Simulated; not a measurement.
Here is a calculation.

The input input.yaml:

```yaml
crystal:
  lattice:
    - [3.66317621, 0.0, 0.0]
    - [0.0, 3.66317621, 0.0]
    - [0.0, 0.0, 3.66317621]
  atoms:
    - { symbol: Sn, position: [0.0, 0.0, 0.0] }
    - { symbol: S, position: [0.5, 0.5, 0.5] }
hamiltonian:
  xc: hf
  pseudopotentials: { kind: paw }
kpoints:
  mp_grid: { grid: [4, 4, 4] }
scf:
  occupations: { method: fermi_dirac, width: 0.05 }
output:
  forces: true
  stress: true
  eigenvalues: true
```

Potentials or basis: built-in PAW.

Command:

```console
$ dft run input.yaml --threads 2 --pin off --max-ram 5632MiB --backend cpu --events-out ev --progress --plain --runs-dir out
```

(1) Predict the band gap on the k mesh.

(2) Predict the pressure.

Results:

(1) 3.31 eV, indirect (least direct gap 4.42 eV).

(2) 2.1 GPa.

Caveat: the k mesh is coarse (spacing up to 0.43 Å⁻¹), so the values aren't converged, least of all with exact exchange; spin-orbit coupling is left out, which moves the levels of the heavy elements; the PAW data sets come from PBE, with cores solved anew for the run's functional, which leaves a small shift of forces and pressure; the thresholds are loose for stress.

A run of the HF single point behind this (2 atoms in its input) took 28 s of wall time on 2 threads of Intel Xeon Platinum 8375C (Ice Lake), with a peak memory of 0.76 GiB. The host was shared, so the time is rough. The program was a development build.
